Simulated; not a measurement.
## Settings compared: FeF3

input.yaml:

```yaml
crystal:
  lattice:
    - [3.80640905, 0.0, 0.0]
    - [0.0, 3.80640905, 0.0]
    - [0.0, 0.0, 3.80640905]
  atoms:
    - { symbol: Fe, position: [0.0, 0.0, 0.0], spin: -4.0 }
    - { symbol: F, position: [0.5, 0.0, 0.0] }
    - { symbol: F, position: [0.0, 0.5, 0.0] }
    - { symbol: F, position: [0.0, 0.0, 0.5] }
kpoints:
  mp_grid: { grid: [5, 5, 5], shift: [0, 0, 0] }
magnetization:
  spin_polarized: true
scf:
  occupations: { method: gaussian, width: 0.0124 }
hamiltonian:
  pseudopotentials: { kind: paw }
  xc: pbe
  hubbard:
    projectors: all-electron-ortho-atomic
    sites: [{ species: Fe, l: d, u_eff: 2.37 }]
basis:
  ecutwfc: 420
output:
  forces: true
  stress: true
  eigenvalues: true
relax:
  max_steps: 40
  cell: {}
```

Run with:

```bash
dft run input.yaml --threads 1 --pin off --max-ram 2560MiB --backend cpu --events-out ev --progress --plain --runs-dir out
```

Origin of the cell: a known structure type with other elements, at an estimated volume, so it need not be a known compound.

Output of this run (shortened):

```
SCF iter   1: F=—  HF=-6916.011026 eV  Δρ=4.44e-1  dr2=1.70e2  dr2_m=1.33e1  M=-1.655 μB ∫|m|=1.655 μB
SCF iter   2: F=—  HF=-6911.024205 eV  Δρ=2.09e-1  dr2=2.45e1  dr2_m=4.40e0  M=-5.000 μB ∫|m|=5.003 μB  defer=27
SCF iter   3: F=—  HF=-6905.352138 eV  Δρ=8.09e-2  dr2=7.94e0  dr2_m=8.50e-2  M=-5.000 μB ∫|m|=5.005 μB  defer=32
SCF iter   4: F=—  HF=-6903.962853 eV  Δρ=1.76e-2  dr2=1.52e-1  dr2_m=6.19e-2  M=-5.000 μB ∫|m|=5.001 μB  defer=37
SCF iter   5: F=—  HF=-6904.446554 eV  Δρ=1.30e-2  dr2=2.03e-1  dr2_m=2.84e-2  M=-5.000 μB ∫|m|=5.002 μB  defer=37
[… 8 lines left out …]
SCF iter  14: F=—  HF=-6904.817701 eV  Δρ=2.13e-4  dr2=2.83e-5  dr2_m=7.68e-6  M=-5.000 μB ∫|m|=5.005 μB  defer=37
SCF iter  15: F=—  HF=-6904.817698 eV  Δρ=1.06e-4  dr2=1.11e-5  dr2_m=5.14e-7  M=-5.000 μB ∫|m|=5.005 μB  defer=37
SCF iter  16: F=—  HF=-6904.817696 eV  Δρ=1.70e-5  dr2=5.01e-7  dr2_m=3.15e-8  M=-5.000 μB ∫|m|=5.005 μB  defer=37
SCF iter  17: F=—  HF=-6904.817696 eV  Δρ=1.26e-5  dr2=1.26e-7  dr2_m=1.58e-8  M=-5.000 μB ∫|m|=5.005 μB  defer=37
SCF iter  18: F=-6904.817696 eV  HF=-6904.817696 eV  Δρ=2.56e-6  dr2=8.65e-9  dr2_m=1.67e-10  M=-5.000 μB ∫|m|=5.005 μB
relax step   1: F+E_penalty+E_count = -6904.817696 eV  Δ(F+E_penalty+E_count) = +0.000e0 eV  max|allowed force component| = 0.0 eV/Å  Δτ_max = 0.0000 Å  P = +10.499 GPa  Ω = 55.150 Å³  (18 SC […]
relax step   2: F+E_penalty+E_count = -6904.921515 eV  Δ(F+E_penalty+E_count) = -1.038e-1 eV  max|allowed force component| = 0.0 eV/Å  Δτ_max = 0.0000 Å  P = +4.132 GPa  Ω = 57.692 Å³  energy […]
relax step   3: F+E_penalty+E_count = -6904.938732 eV  Δ(F+E_penalty+E_count) = -1.722e-2 eV  max|allowed force component| = 0.0 eV/Å  Δτ_max = 0.0000 Å  P = +0.334 GPa  Ω = 59.470 Å³  energy […]
relax step   4: F+E_penalty+E_count = -6904.938244 eV  Δ(F+E_penalty+E_count) = +4.872e-4 eV  max|allowed force component| = 0.0 eV/Å  Δτ_max = 0.0000 Å  P = -0.001 GPa  Ω = 59.638 Å³  energy […]
relax step   5: F+E_penalty+E_count = -6904.968283 eV  Δ(F+E_penalty+E_count) = -3.004e-2 eV  max|allowed force component| = 0.0 eV/Å  Δτ_max = 0.0000 Å  P = +0.934 GPa  Ω = 59.638 Å³  stress off target by 9.34e-1 GPa […]
relax step   6: F+E_penalty+E_count = -6904.967936 eV  Δ(F+E_penalty+E_count) = +3.472e-4 eV  max|allowed force component| = 0.0 eV/Å  Δτ_max = 0.0000 Å  P = +0.124 GPa  Ω = 60.108 Å³  energy […]
relax step   7: F+E_penalty+E_count = -6904.967674 eV  Δ(F+E_penalty+E_count) = +2.619e-4 eV  max|allowed force component| = 0.0 eV/Å  Δτ_max = 0.0000 Å  P = +0.006 GPa  Ω = 60.178 Å³  energy […]
relax step   8: F+E_penalty+E_count = -6904.970022 eV  Δ(F+E_penalty+E_count) = -2.348e-3 eV  max|allowed force component| = 0.0 eV/Å  Δτ_max = 0.0000 Å  P = +0.031 GPa  Ω = 60.178 Å³  stress off target by 3.07e-2 GPa […]
SCF 1 converged in 12 iterations: F = -6904.970022 eV  dr2 = 2.23e-8
a single-point calculation of the run's input, under the relaxation's own `scf.mixing.negative_modes` where the relaxation goes by `scf.lower_state_search: light` itself or types `scf.max_ite […]
SCF converged after 8 iterations
Magnetization: -5.0000 μB (16.0000 up, 21.0000 down)
Absolute magnetization: 5.0060 μB (∫|ρ↑−ρ↓|, with the PAW one-centre terms)
Spin contamination: 0.0025 ħ² per cell (⟨S²⟩ above its minimum at these occupations)
Per-site moments (μB) at R_I (Å): [(-4.048565, 0.808238), (-0.184631, 0.808238), (-0.184631, 0.808238), (-0.184631, 0.808238)]
Free energy (F): -6904.970022 eV
Harris-Foulkes:  -6904.970022 eV  (|F-HF|=8.91e-11)
Internal energy: -6904.970022 eV  (E = F + TS)
E sigma→0 (E₀):  -6904.970022 eV
Fermi energy:    2.088492 eV
--- Per-component energies (eV) ---
  E_band       = -658.107926
  E_kinetic    = 946.483249
  E_local      = -5790.447664  (includes V_loc(G=0)·N_el)
  E_nonlocal   = 446.431759
  E_hartree    = 2344.011612
  E_xc         = -351.160764
  E_vxc        = -450.334962  (∫ρ·V_xc dr)
  E_hubbard    = 0.730579  (on-site DFT+U / exact-exchange correction)
  E_vhub       = -5.246279  (the Hubbard potential's part of the band-sum identity)
  E_paw        = -1967.118936  (= ΣΔE_a)
  E_vpaw       = -493.024255  (= ΣTr[D̂ρ^β])
  E_aug_tail   = 0.007109  (compensation charges beyond the density's cutoff)
  E_ewald      = -2533.906967
  E_smearing   = -0.000000  (= −TS)
  Σ components = -6904.970022   (vs F -6904.970022, Δ=0.00e0)
--- Forces (eV/Å), atoms counted from 1 ---
  atom   1  Fe    -0.000000    -0.000000     0.000000
  atom   2  F      0.000000    -0.000000     0.000000
  atom   3  F     -0.000000     0.000000     0.000000
  atom   4  F      0.000000     0.000000    -0.000000
  max |Σ_I F_I| component: 0.0 eV/Å
--- Stress (GPa, compression-positive) ---
        0.030689      -0.000000       0.000000
       -0.000000       0.030689       0.000000
        0.000000       0.000000       0.030689
  P = ⅓ Tr σ = 0.0307 GPa (0.307 kbar)
--- Relaxed structure (6 steps of the walk, 6 accepted, 2 SCFs on fresh bases) ---
  F+E_penalty+E_count = -6904.970022 eV   max|allowed force component| = 0.0 eV/Å   (the final SCF, on the basis selected at the relaxed cell)
  cell:  # Å, volume = 60.1778 Å³
    - [3.918730, 0.0, 0.0]
    - [0.0, 3.918730, 0.0]
    - [0.0, 0.0, 3.918730]
  atoms:
    - { symbol: Fe, position: [0.0, 0.0, 0.0] }
    - { symbol: F, position: [0.5, 0.0, 0.0] }
    - { symbol: F, position: [0.0, 0.5, 0.0] }
    - { symbol: F, position: [0.0, 0.0, 0.5] }
```

The same input was run again with these changes:

1. `scf.occupations.method` gaussian → fermi_dirac; `scf.occupations.width` 0.0124 → 0.001
2. `scf.occupations.method` gaussian → fermi_dirac; `scf.occupations.width` 0.0124 → 0.01; `basis.ecutwfc` 420 → "300 eV"
3. `scf.initial_density.chi_scale` default → 0.1; `scf.mixing.algorithm` default → msr1; `scf.mixing.beta` default → 0.05; `scf.mixing.ndim` default → 8; `scf.occupations.method` gaussian → fermi_dirac; `scf.occupations.width` 0.0124 → 0.05
4. `scf.max_iter` default → 1

```csv
run,end,SCF iterations,volume (Å³/atom),max force component (eV/Å),gap on mesh (eV),moment (μB),ΔE(σ→0) (meV/atom)
base,converged,76,15.04,0.000,1.50,5.00,0
1,converged,76,15.04,0.000,1.50,5.00,0.00
2,converged,165,14.89,0.000,1.48,5.00,604.35
3,converged,83,15.04,0.000,1.50,5.00,0.00
4,SCF not converged,1,–,–,–,–,–
```

Energies are compared only where functional, datasets, charge and starting cell are the same.

Not properties of the system: run 2 (too coarse or loose: `basis.ecutwfc` = "300 eV").

Caveats of the base run: one start, so the magnetic state may not be the lowest; the end state was compared with a single point and may differ; the relaxation held the start's symmetry, so the end may be a saddle point.

Run 2: the cutoff lies below the datasets' advice.

The base run ran for 12 s on 1 thread of Intel(R) Xeon(R) 6975P-C (Granite Rapids) (shared host), peak memory 0.4 GiB, from the program's own first density.
